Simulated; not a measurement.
Calculated electrostatic potentials at the S nuclei for Sn₂S₃ under strain

Cell: a COD entry, relaxed with PBE at fixed cell and then changed (z stretched by 3 %, ions relaxed).

```cif
data_structure
_symmetry_space_group_name_H-M 'P 1'
_symmetry_Int_Tables_number 1
_cell_length_a 8.8640
_cell_length_b 3.7470
_cell_length_c 14.4406
_cell_angle_alpha 90.000
_cell_angle_beta 90.000
_cell_angle_gamma 90.000
_cell_volume 479.62
loop_
_atom_site_label
_atom_site_type_symbol
_atom_site_fract_x
_atom_site_fract_y
_atom_site_fract_z
_atom_site_occupancy
Sn1 Sn 0.16280 0.25000 0.94650 1
Sn2 Sn 0.83720 0.75000 0.05350 1
Sn3 Sn 0.66280 0.25000 0.55350 1
Sn4 Sn 0.33720 0.75000 0.44650 1
Sn5 Sn 0.48628 0.75000 0.83239 1
Sn6 Sn 0.51372 0.25000 0.16761 1
Sn7 Sn 0.98628 0.75000 0.66761 1
Sn8 Sn 0.01372 0.25000 0.33239 1
S9 S 0.28625 0.25000 0.78834 1
S10 S 0.71375 0.75000 0.21166 1
S11 S 0.78625 0.25000 0.71166 1
S12 S 0.21375 0.75000 0.28834 1
S13 S 0.97589 0.75000 0.89411 1
S14 S 0.02411 0.25000 0.10589 1
S15 S 0.47589 0.75000 0.60589 1
S16 S 0.52411 0.25000 0.39411 1
S17 S 0.34182 0.75000 0.00130 1
S18 S 0.65818 0.25000 0.99870 1
S19 S 0.84182 0.75000 0.49870 1
S20 S 0.15818 0.25000 0.50130 1
```

Sites (sets of like atoms) are named by element and the number of their first atom in this list.

All values are calculated (DFT, PBE, plane waves and PAW, scalar-relativistic, 420 eV cutoff, Γ-centred 4×9×3 k-points, Fermi–Dirac smearing 0.02 eV), not measured.

The potential at a nucleus is that of all electrons and the other nuclei. A higher potential binds the core electrons more strongly, so differences between sites of one element are the initial-state part of core-level shifts.

Q: Rank the S sites by the potential at the nucleus, lowest first, and give each against the lowest.
A. atom 13: 3 Sn at 2.61 Å; also 1 Sn at 3.27 Å
B. atom 17: 3 Sn at 2.58–2.75 Å
C. atom 9: 3 Sn at 2.53–2.66 Å

A: C (0.00 V), B (0.15 V), A (0.30 V).

The run behind this (20 atoms in its input) needed 2.6 min (wall time) on 4 threads of Arm Neoverse V1, with a peak memory of 2.3 GiB. Launch command: `dft run input.yaml --threads 4 --pin off --max-ram 8192MiB --backend cpu --events-out ev --progress --plain --runs-dir out`. The host was shared, and the program was a development build.
